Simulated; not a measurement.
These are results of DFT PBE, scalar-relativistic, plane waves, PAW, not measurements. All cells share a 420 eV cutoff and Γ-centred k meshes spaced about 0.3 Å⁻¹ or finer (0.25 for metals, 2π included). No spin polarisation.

A search over trial structures of Yb2Sn3 gave this relaxed cell.

```yaml
crystal:
  lattice:
    - [5.17708, 0.00000, 0.00000]
    - [-2.58854, 4.48349, 0.00000]
    - [0.00000, 0.00000, 6.43388]
  atoms:
    - { symbol: Yb, position: [0.33333, 0.66667, 0.84260] }
    - { symbol: Yb, position: [0.66667, 0.33333, 0.15740] }
    - { symbol: Sn, position: [0.00000, 0.00000, 0.00000] }
    - { symbol: Sn, position: [0.33333, 0.66667, 0.36011] }
    - { symbol: Sn, position: [0.66667, 0.33333, 0.63989] }
```

Wave vectors count in units of this cell's reciprocal vectors.

**Question.** Does it survive phonon and random-displacement tests?

**Answer.** No. The phonons on a 2×2×1 q mesh of the computed 5-atom cell go imaginary, to 29i cm⁻¹ at q = (0.00, -0.50, 0.00). (Phonon run: 6×6×6 k mesh, Gaussian smearing of 0.10 eV.) With atoms moved at random and symmetry off, it falls by 81 meV/atom into P-1 (No. 2). Conventional cell: a = 4.501 Å, b = 5.816 Å, c = 6.543 Å, α = 69.8°, β = 89.7°, γ = 67.4°. Around Yb lie 8 Sn at 3.22–3.54 Å, 2 Yb at 3.56–3.57 Å and 1 Yb at 3.99 Å; Sn on a site of symmetry -1 is surrounded by 4 Sn at 3.17–3.20 Å, 4 Yb at 3.28–3.29 Å and 2 Yb at 3.54 Å; Sn on a site of symmetry 1 is surrounded by 4 Sn at 3.17–3.20 Å and 5 Yb at 3.22–3.35 Å.

```yaml
crystal:
  lattice:
    - [4.50064, 0.00000, 0.00000]
    - [2.23281, 5.37017, 0.00000]
    - [0.03944, 2.42708, 6.07556]
  atoms:
    - { symbol: Yb, position: [0.35319, 0.29040, 0.20241] }
    - { symbol: Yb, position: [0.64681, 0.70960, 0.79759] }
    - { symbol: Sn, position: [0.00000, 0.00000, 0.00000] }
    - { symbol: Sn, position: [0.32566, 0.34875, 0.67487] }
    - { symbol: Sn, position: [0.67434, 0.65125, 0.32513] }
```

The 4f shell of Yb is treated without a Hubbard U. Phonons of metals hang on the k mesh and the smearing.

Wall time of the runs, where recorded: PBE cell relaxation (2 runs, 5 atoms), 50 to 62 s each on 1 to 4 threads; PBE phonon run, 2.7 min on 3 threads. They ran on Intel Xeon 6975P-C (Granite Rapids). Launch command of the longest: `dft run input.yaml --threads 3 --pin off --max-ram 7680MiB --backend cpu --events-out ev --progress --plain --runs-dir out`. This isn't a like-for-like benchmark. The hosts were shared, and the program was a development build.
